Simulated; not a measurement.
Na$_{4}$HgP$_{2}$ in the program, single run

The input file (plane waves):

```yaml
crystal:
  lattice:
    - [4.979104, 0.027746, -0.058005]
    - [-2.465523, 4.350933, -0.014579]
    - [-0.114265, -2.995103, 8.565896]
  atoms:
    - { symbol: Na, position: [0.219309, 0.420838, 0.595704] }
    - { symbol: Na, position: [0.717825, 0.52286, 0.384739] }
    - { symbol: Hg, position: [0.962094, 0.024832, 0.028604] }
    - { symbol: P, position: [0.076659, 0.190783, 0.301497] }
    - { symbol: P, position: [0.952492, 0.802176, 0.710202], spin: 0.3 }
    - { symbol: Na, position: [0.430182, 0.761555, 0.239612] }
    - { symbol: Na, position: [0.612308, 0.178157, 0.789553] }
kpoints:
  mp_grid: { grid: [4, 5, 2], shift: [0.0, 0.0, 0.0] }
magnetization:
  spin_polarized: true
scf:
  occupations: { method: fermi_dirac, width: 0.0962 }
  max_iter: 75
hamiltonian:
  pseudopotentials: { kind: paw }
  xc: pbe
basis:
  ecutwfc: 420
total_charge: 1.0
output:
  forces: true
  stress: true
  eigenvalues: true
ENCUT: 60
```

The command:

```bash
dft run input.yaml --threads 1 --pin off --max-ram 2560MiB --backend cpu --events-out ev --progress --plain --runs-dir out
```

Origin of the cell: a strained cell with displaced atoms, so it need not be a known compound.

Output:

```
Error: YAML parse error: error: line 31 column 1: unknown field `ENCUT`, expected one of crystal, accuracy, basis, kpoints, hamiltonian, magnetization, projection, total_charge, correlation, batch, efield, external_charges, scf, relax, neb, saddle, md, ramp, phonons, dielectric, real_time, elastic, magnetic_configurations, gw, evaluate, workflow, output, checkpoint, execution
  --> <input>:31:1
   |
29 |   stress: true
30 |   eigenvalues: true
31 | ENCUT: 60
   | ^ unknown field `ENCUT`, expected one of crystal, accuracy, basis, kpoints, hamiltonian, magnetization, projection, total_charge, correlation, batch, efield, external_charges, scf, relax, neb, saddle, md, ramp, phonons, dielectric, real_time, elastic, magnetic_configurations, gw, evaluate, workflow, output, checkpoint, execution
```

Question: What went wrong?

Answer: It holds a keyword of another program: `ENCUT` typed as 60. The input was rejected before any iteration.

The run behind this (7 atoms in its input) lasted 0.01 s of wall time on one thread (processor not recorded). The program was a development build.
